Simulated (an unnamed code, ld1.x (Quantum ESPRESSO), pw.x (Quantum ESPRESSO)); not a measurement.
**What a changed setting does to a pw.x run (diamond S)**

Potential: norm-conserving Troullier–Martins (Kleinman–Bylander form), ld1.x (Quantum ESPRESSO) 7.5, LDA (PW92); core [Ne], reference 3s1.5 3p4.5; waves: 3s (bound): rc 1.40 bohr; 3p (bound): rc 1.65 bohr; 3d channel at 0.3 Ry: rc 1.45 bohr; local part: the d channel; core correction: Bessel-smoothed model core, default radius (core density twice the valence density).

The reference run (k-mesh 8³, cutoffs 75/300 Ry, Fermi–Dirac 0.01 Ry, mixing_beta 0.4, conv_thr 1e-9, no spin) gives -0.51 GPa at 22.380 Å³/atom, where all-electron LAPW gives 0.01 GPa. This run, with its own iteration cap, changes conv_thr to 1.0, a wrong or extreme entry chosen on purpose.

```
&control
  calculation='scf', prefix='x', pseudo_dir='./', outdir='./tmp', tstress=.true., disk_io='none'
/
&system
  ibrav=0, nat=2, ntyp=1, ecutwfc=75, ecutrho=300, nbnd=14,
  occupations='smearing', smearing='fd', degauss=0.01
/
&electrons
  conv_thr=1, mixing_beta=0.4, electron_maxstep=70
/
ATOMIC_SPECIES
S 1.0 S.UPF
CELL_PARAMETERS angstrom
  0.00000000 2.81808028 2.81808028
  2.81808028 0.00000000 2.81808028
  2.81808028 2.81808028 0.00000000
ATOMIC_POSITIONS crystal
S 0.0000 0.0000 0.0000
S 0.2500 0.2500 0.2500
K_POINTS automatic
8 8 8 0 0 0
```

```bash
pw.x < S.scf.in > S.scf.out
```

How does the run end?

It converges in 1 iterations; the free energy moves by +10.9 meV/atom and the pressure by +7.33 GPa. The result is not a property of the crystal.

```
Message from routine setup:
     using ibrav=0 with symmetry is DISCOURAGED, use correct ibrav instead
     lattice parameter (alat)  =       7.5313  a.u.
     unit-cell volume          =     302.0555 (a.u.)^3
     number of electrons       =        12.00
     number of Kohn-Sham states=           14
     kinetic-energy cutoff     =      75.0000  Ry
     charge density cutoff     =     300.0000  Ry
     scf convergence threshold =      1.0E+00
     Exchange-correlation= PW
     number of k points=    29  Fermi-Dirac smearing, width (Ry)=  0.0100
     iteration #  1     ecut=    75.00 Ry     beta= 0.40
     the Fermi energy is     4.9961 ev
!    total energy              =     -61.51751073 Ry
     estimated scf accuracy    <       0.00695469 Ry
     smearing contrib. (-TS)   =      -0.00751557 Ry
     The total energy is F=E-TS. E is the sum of the following terms:
     one-electron contribution =      -0.59904253 Ry
     hartree contribution      =       5.76235398 Ry
     xc contribution           =     -30.25825192 Ry
     ewald contribution        =     -36.41505469 Ry
     convergence has been achieved in   1 iterations
          total   stress  (Ry/bohr**3)                   (kbar)     P=       68.22
     Message from routine punch:
     Nothing written, as per user request (disk_io='none')
```

The run took about 13 s on one core of a shared host (Neoverse-N1, 64 threads, 498 GiB, load 22).
